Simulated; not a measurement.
**ThAs in the zincblende structure**

Level of theory: DFT, PBE, scalar-relativistic, no spin polarisation; plane waves to 420 eV with PAW datasets, 10×10×10 k-mesh, Gaussian smearing of 0.05 eV; PAW files: the program's generated set soft_2.

```
CELL_PARAMETERS angstrom
0.00000 3.31400 3.31400
3.31400 0.00000 3.31400
3.31400 3.31400 0.00000
ATOMIC_POSITIONS crystal
Th 0.00000 0.00000 0.00000
As 0.25000 0.25000 0.25000
```

This is a trial structure; measured cells of the compound in the Crystallography Open Database are in space group Fm-3m (rock salt).

The cell above was scaled in volume, its shape and atoms being fixed by the lattice's symmetry. Energies are counted from the cell above.

The cell is relaxed to zero pressure at this level.

```json
{"V (Å³/atom)": "34.39", "ΔE (meV/atom)": "23.0", "P (GPa)": "3.9"}
{"V (Å³/atom)": "34.94", "ΔE (meV/atom)": "11.9", "P (GPa)": "2.7"}
{"V (Å³/atom)": "35.67", "ΔE (meV/atom)": "2.9", "P (GPa)": "1.3"}
{"V (Å³/atom)": "36.40", "ΔE (meV/atom)": "0.0", "P (GPa)": "0.0"}
{"V (Å³/atom)": "37.12", "ΔE (meV/atom)": "2.7", "P (GPa)": "-1.1"}
{"V (Å³/atom)": "37.85", "ΔE (meV/atom)": "10.4", "P (GPa)": "-2.2"}
{"V (Å³/atom)": "38.94", "ΔE (meV/atom)": "30.2", "P (GPa)": "-3.6"}
{"V (Å³/atom)": "40.04", "ΔE (meV/atom)": "58.6", "P (GPa)": "-4.7"}
```

Q: What do the points give for the equilibrium volume, the bulk modulus and its pressure derivative (third-order Birch–Murnaghan)?

A: V0 = 36.39 Å³/atom, B0 = 61 GPa, B0′ = 4.3.

B0·V0 = 60.9 GPa × 36.39 Å³ = 13.83 eV/atom sets the scale: near the minimum ΔE ≈ ½ B0 V0 x², with x = V/V0 − 1, and a pressure of 0.6 GPa squeezes the volume by about 1 %. At the ends of the curve: x = −5.5 % predicts 20.8 meV/atom and the run gives 23.0; x = +10.0 % predicts 69.3 meV/atom and the run gives 58.6. Compression costs more and expansion less than the parabola says, since the crystal stiffens as it shrinks; B0′ measures that.

Spin–orbit coupling, which matters for such heavy elements, is left out. The cell is a metal with an odd number of electrons, and spin polarisation wasn't tried.

Run times: 8 of the runs behind this (PBE single point; inputs of 2 atoms) took 4.6 to 35 s of wall time each (median 5.6 s), on 2 threads (processor not recorded). The program was a development build.
